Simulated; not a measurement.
Computed with an electronic-structure code, DFT PBE, scalar-relativistic, plane waves, PAW. All cells share a 420 eV cutoff and Γ-centred k meshes spaced about 0.3 Å⁻¹ or finer (0.25 for metals, 2π included). Collinear spin where magnetic atoms keep a moment. Cell and atoms relax within the symmetry of the start, first on a coarse mesh.

One candidate of a structure search for VMoN2 was a cell proposed by chemical analogy (R3m), with a guessed size and parallel starting moments:

```yaml
crystal:
  lattice:
    - [1.52898, 0.88276, 5.55671]
    - [-1.52898, 0.88276, 5.55671]
    - [0.00000, -1.76551, 5.55671]
  atoms:
    - { symbol: V, position: [0.16670, 0.16670, 0.16670] }
    - { symbol: Mo, position: [0.00000, 0.00000, 0.00000] }
    - { symbol: N, position: [0.75170, 0.75170, 0.75170] }
    - { symbol: N, position: [0.58170, 0.58170, 0.58170] }
```

**Question.** What does it relax into?

**Answer.** It goes from R3m at 11.2 Å³/atom to R3m at 9.4 Å³/atom, with no moments. Conventional cell: a = 2.853 Å, c = 16.073 Å. V is surrounded by 6 N at 2.11 Å, 1 Mo at 2.69 Å, 6 V at 2.85 Å and 3 Mo at 3.14 Å; Mo has 6 N at 2.14 Å, 1 V at 2.69 Å, 6 Mo at 2.85 Å and 3 V at 3.14 Å; N on its first site is surrounded by 3 V at 2.11 Å and 3 Mo at 2.14 Å; around N on its second site lie 3 V at 2.11 Å and 3 Mo at 2.14 Å.

```
V Mo N
1.0
     1.42655    0.82362    5.35779
    -1.42655    0.82362    5.35779
     0.00000   -1.64724    5.35779
V Mo N
1 1 2
Direct
  0.16686 0.16686 0.16686
  0.99966 0.99966 0.99966
  0.75176 0.75176 0.75176
  0.58182 0.58182 0.58182
```

**Question.** How far does this end lie above the lowest VMoN2 cell of the search, and what is that cell?

**Answer.** It lies 99 meV/atom above the lowest cell, which is no proven ground state. Space group P-6m2 (No. 187), hexagonal, a = 2.819 Å, c = 5.472 Å. V has 6 N at 2.10 Å and 2 Mo at 2.74 Å; around Mo lie 6 N at 2.16 Å, 2 V at 2.74 Å and 6 Mo at 2.82 Å; around N lie 3 V at 2.10 Å and 3 Mo at 2.16 Å. Counting N atoms around Mo and V (those within 1.25 times the shortest such distance or 1.15 times the sum of covalent radii, 1.27 where that leaves under three), the guess's end and the lowest cell both have V 6, Mo 6. The lowest cell has 9.4 Å³/atom and no gap on its mesh; the guess's end has none either.

A magnetic state wasn't ruled out in cells without spin, among them P-6m2. Trial moments fell under 0.15 μB along the way in R3m; another start might hold them. The guess's end is held by its symmetry and can be a saddle point. Some types were kept out of the candidates beforehand, so the set may lack a known form.

Timing: 3 of the runs behind this (PBE cell relaxation; inputs of 4 atoms) took 42 to 87 s of wall time each, on one thread of Intel Xeon Platinum 8488C (Sapphire Rapids). Launch command: `dft run input.yaml --threads 1 --pin off --max-ram 2560MiB --backend cpu --events-out ev --progress --plain --runs-dir out`. The hosts were shared with other jobs. The program was a development build.
